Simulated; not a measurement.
The calculation used an electronic-structure code, DFT PBE, scalar-relativistic, plane waves, PAW, and for the lanthanide a 4f-in-core norm-conserving potential. Settings: cutoff 660 eV, Γ-centred meshes spaced at most about 0.3 Å⁻¹, and about 0.25 Å⁻¹ or finer for metals (2π included), Gaussian smearing. No spin polarisation in the final relaxations.

All energies are static (0 K, no zero-point motion). All come from trial cells, and lower structures may exist.

Problem. Order these relaxed structures of Pr2BBr3 by energy, lowest first, with the energy over the lowest of them.
1.

```xyz
6
Lattice="6.6744 0.0000 0.0000 -3.3372 5.7802 0.0000 0.0000 0.0000 4.7518" Properties=species:S:1:pos:R:3 pbc="T T T"
Pr    0.0000    3.8535    2.3759
Pr    3.3372    1.9267    2.3759
B     0.0000    0.0000    2.3759
Br    1.6686    2.8901    0.0000
Br    3.3372    0.0000    0.0000
Br   -1.6686    2.8901    0.0000
```

2.

```xyz
6
Lattice="4.9318 2.8474 3.0197 -4.9318 2.8474 3.0197 0.0000 -5.6948 3.0197" Properties=species:S:1:pos:R:3 pbc="T T T"
Pr    0.0000    0.0000    2.4846
Pr    0.0000    0.0000    6.5746
B     0.0000    0.0000    0.0000
Br    0.0000    2.8474    3.0197
Br   -2.4659   -1.4237    3.0197
Br    2.4659   -1.4237    3.0197
```

3.

```xyz
6
Lattice="-3.0499 3.0499 5.5581 3.0499 -3.0499 5.5581 3.0499 3.0499 -5.5581" Properties=species:S:1:pos:R:3 pbc="T T T"
Pr    0.0000    0.0000    8.5341
Pr    0.0000    0.0000    2.5820
B     0.0000    0.0000    0.0000
Br    0.0000    3.0499    2.7790
Br    0.0000    0.0000    5.5581
Br    3.0499    0.0000    2.7790
```

Solution. 2 (0 meV/atom), 3 (25 meV/atom), 1 (183 meV/atom). Forms: 2 R-3m; 3 I4/mmm; 1 P6/mmm. Counting B or Br atoms around Pr (for each partner element, those within 1.25 times its shortest distance or 1.15 times the sum of covalent radii, where it is the nearest in units of that sum or under 1.3): cell 2 has Pr 4; cell 3 has Pr 6; cell 1 has Pr 6.

Cells relaxed within their symmetry can be saddle points. Some structure types and database cells were kept out of the candidates from the start, so a known form may be missing.

The lanthanide is trivalent by construction, without f bands, f moments or other valences.

Cost: 3 of the runs behind this (PBE cell relaxation; inputs of 6 atoms) needed 4.5 to 19 min of wall time each, on one thread of Intel Xeon at 2.5 GHz (Skylake/Cascade Lake). Launch command: `dft run input.yaml --threads 1 --pin off --max-ram 2560MiB --backend cpu --events-out ev --progress --plain --runs-dir out`. The hosts were shared, and the program was a development build.
